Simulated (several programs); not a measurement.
# Many methods on one cell: BiB2As (ordering on zincblende)

An ordered 4-atom cell of BiB2As on the zincblende lattice (R3m), relaxed with r2SCAN in the unnamed code, was computed with several methods. Space group R3m (No. 160), trigonal; a = 3.636 Å, c = 17.888 Å in the conventional setting, 17.06 Å³ an atom. As is surrounded by 4 B at 2.04–2.20 Å; Bi is surrounded by 4 B at 2.28–2.39 Å; B is surrounded by 3 As at 2.20 Å and 1 Bi at 2.39 Å; B is surrounded by 1 As at 2.04 Å and 3 Bi at 2.28 Å. Values at 0 K without nuclear motion; spin polarisation is off, and the phase may be a hypothetical one.

```cif
data_structure
_symmetry_space_group_name_H-M 'R3m:H'
_symmetry_Int_Tables_number 160
_cell_length_a 3.6355
_cell_length_b 3.6355
_cell_length_c 17.8882
_cell_angle_alpha 90.000
_cell_angle_beta 90.000
_cell_angle_gamma 120.000
_cell_volume 204.75
loop_
_atom_site_label
_atom_site_type_symbol
_atom_site_symmetry_multiplicity
_atom_site_Wyckoff_symbol
_atom_site_fract_x
_atom_site_fract_y
_atom_site_fract_z
_atom_site_occupancy
As1 As 3 a 0.66667 0.33333 0.33142 1
Bi1 Bi 3 a 0.33333 0.66667 0.16745 1
B1 B 3 a 0.33333 0.66667 0.03400 1
B2 B 3 a 0.66667 0.33333 0.21713 1
```

Gaps and times are for a single point on this cell; volume and bulk modulus come from each method's own relaxation or energy curve at fixed shape, which is too stiff where a cell has free coordinates or axes. Times are rough, from shared hosts (Arm Neoverse V1; Arm Neoverse V2). A double dagger marks a value from a curve with shape and coordinates held. PM6 (MOPAC), PM7 (MOPAC), GFN1-xTB (tblite) treat a cluster of cells at its zone centre, which samples few k points: where these miss a band edge, the gap comes out too large for that reason alone. Gaps from k meshes are read at a limited set of points (mesh, symmetry points, PBE's band edges), so each method's own least gap may be somewhat smaller. xTB and the PM methods were fitted mostly to molecules, and can miss a solid's gap by electronvolts. Minimal bases can be far off for gaps. Times of the plane-wave ladder aren't listed, since it ran on unlike processors and cards. GLLB-SC's gap includes the derivative discontinuity. G0W0 is at finite bands, cutoff and mesh. d marks a direct gap, i an indirect one (no mark: not told apart), a dash a value that wasn't computed or didn't pass its checks.

```json
{"method": "light PBE (260 eV and a coarse mesh)", "kind": "light plane-wave", "gap (eV)": "0.33 i", "own volume (Å³/atom)": "–", "bulk modulus (GPa)": "–", "atoms computed": "4", "processor time": "1.7 s"}
{"method": "GFN1-xTB (tblite)", "kind": "tight binding", "gap (eV)": "0.31", "own volume (Å³/atom)": "–", "bulk modulus (GPa)": "–", "atoms computed": "cluster", "processor time": "–"}
{"method": "PBE", "kind": "semilocal", "gap (eV)": "0.35 i", "own volume (Å³/atom)": "17.34", "bulk modulus (GPa)": "97‡", "atoms computed": "4", "processor time": "–"}
{"method": "PBE/single zeta (GPAW)", "kind": "small basis", "gap (eV)": "0.48 d", "own volume (Å³/atom)": "–", "bulk modulus (GPa)": "–", "atoms computed": "4", "processor time": "–"}
{"method": "PBE/SZV (CP2K)", "kind": "small basis", "gap (eV)": "1.08 d", "own volume (Å³/atom)": "18.01‡", "bulk modulus (GPa)": "95‡", "atoms computed": "4", "processor time": "–"}
{"method": "r2SCAN", "kind": "semilocal", "gap (eV)": "0.45 i", "own volume (Å³/atom)": "17.06", "bulk modulus (GPa)": "105‡", "atoms computed": "4", "processor time": "–"}
{"method": "PM7 (MOPAC)", "kind": "semi-empirical", "gap (eV)": "5.09", "own volume (Å³/atom)": "–", "bulk modulus (GPa)": "–", "atoms computed": "cluster", "processor time": "–"}
{"method": "PBE/DZVP (CP2K)", "kind": "small basis", "gap (eV)": "0.39 i", "own volume (Å³/atom)": "17.53‡", "bulk modulus (GPa)": "94‡", "atoms computed": "4", "processor time": "–"}
{"method": "PM6 (MOPAC)", "kind": "semi-empirical", "gap (eV)": "2.63", "own volume (Å³/atom)": "–", "bulk modulus (GPa)": "–", "atoms computed": "cluster", "processor time": "–"}
{"method": "GLLB-SC (GPAW)", "kind": "model potential", "gap (eV)": "0.54", "own volume (Å³/atom)": "–", "bulk modulus (GPa)": "–", "atoms computed": "4", "processor time": "–"}
{"method": "G0W0@PBE (140 eV screening cutoff)", "kind": "many-body", "gap (eV)": "0.70", "own volume (Å³/atom)": "–", "bulk modulus (GPa)": "–", "atoms computed": "4", "processor time": "–"}
{"method": "G0W0@r2SCAN (140 eV screening cutoff)", "kind": "many-body", "gap (eV)": "0.80", "own volume (Å³/atom)": "–", "bulk modulus (GPa)": "–", "atoms computed": "4", "processor time": "–"}
```

Against r2SCAN (0.45 eV) and with closed or daggered gaps left aside, the nearest gap at the points sampled is that of PBE/single zeta (GPAW) (+0.03 eV) and the farthest that of PM7 (MOPAC) (+4.64 eV). r2SCAN is only a yardstick of convenience: semilocal gaps usually lie below measured ones, which GLLB-SC and hybrids aim to mend.

Volumes against r2SCAN's: PBE +1.6 %.

Runs without a result: GFN2-xTB (tblite) (single point).

No spin-orbit coupling is included; it can move band edges with weight on the heavy atoms by tenths of an eV.
